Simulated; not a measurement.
**PbO**

Computed with an electronic-structure code (plane waves, PAW, 420 eV cutoff): PBE, scalar-relativistic, no spin polarisation, Γ-centred 8×8×6 mesh, 0.05 eV Gaussian smearing. The datasets are the program's generated set soft_2.

```yaml
crystal:
  lattice:
    - [4.05682, 0.00000, 0.00000]
    - [0.00000, 4.05682, 0.00000]
    - [0.00000, 0.00000, 5.59708]
  atoms:
    - { symbol: Pb, position: [0.50000, 0.00000, 0.21262] }
    - { symbol: Pb, position: [0.00000, 0.50000, 0.78738] }
    - { symbol: O, position: [0.00000, 0.00000, 0.00000] }
    - { symbol: O, position: [0.50000, 0.50000, 0.00000] }
```

The Crystallography Open Database holds a cell of this formula and space group, from which this one stands far in volume, proportions or bonds. The database's entry of this formula in the relaxed cell's space group, P4/nmm, has axes of 3.967 × 3.967 × 4.992 Å and 19.64 Å³/atom (1985), the relaxed one 4.057 × 4.057 × 5.597 Å and 23.03.

The geometry was relaxed with PBE and stays fixed; the gap of the first row includes a band path, the others are on their meshes. A negative pressure means that the level wants a smaller cell.

```tsv
level	k-mesh	gap (eV)	P (GPa)	rough cost (core-min)
PBE	8×8×6	1.80	0.0	–
LDA	8×8×6	1.67	-5.3	0.15
```

Q: One more run on this cell gave a gap of 1.73 eV, a pressure of -3.1 GPa. Which level was it?
A. PBEsol (8×8×6)
B. r²SCAN (8×8×6, 500 eV)
C. PBE with spin–orbit coupling (8×8×6)
D. HSE06 (4×4×4)

A: A.

Q: One more run on this cell gave a gap of 2.13 eV, a pressure of -2.9 GPa. Which level was it?
A. PBE with spin–orbit coupling (8×8×6)
B. HSE06 (4×4×4)
C. r²SCAN (8×8×6, 500 eV)
D. PBEsol (8×8×6)

A: C.

The levels offered and not asked for:
| level | k-mesh | gap (eV) | P (GPa) | rough cost (core-min) |
| --- | --- | --- | --- | --- |
| HSE06 | 4×4×4 | 2.58 | -3.2 | 1.1 |
| PBE with spin–orbit coupling | 8×8×6 | 1.72 | -0.1 | 1.4 |

**Why the levels differ.**

The pressures rise from LDA over PBEsol to PBE. The gradient terms favour an uneven density and so weaken the binding; PBEsol's are smaller than PBE's, and LDA has none.

Spin–orbit coupling narrows the gap on the mesh by 0.09 eV: it mixes and splits the levels near the band edges, and the outer parts move into the gap.

HSE06 widens the gap from 1.81 to 2.58 eV (meshes differ): its quarter of short-range exact exchange removes part of the self-interaction that holds occupied states too high in PBE.

Kohn–Sham gaps of semilocal functionals lie under measured ones, often by a third or more. The structure is layered, and this functional has no dispersion term, so the layers' spacing is poorly fixed, often too long, and so is what hangs on it.

The hybrid's mesh is coarser. The hybrid's pressure is less tightly converged. Pressures are a third of the stress tensor's trace; costs are rough, on shared cores (Arm Neoverse V1).
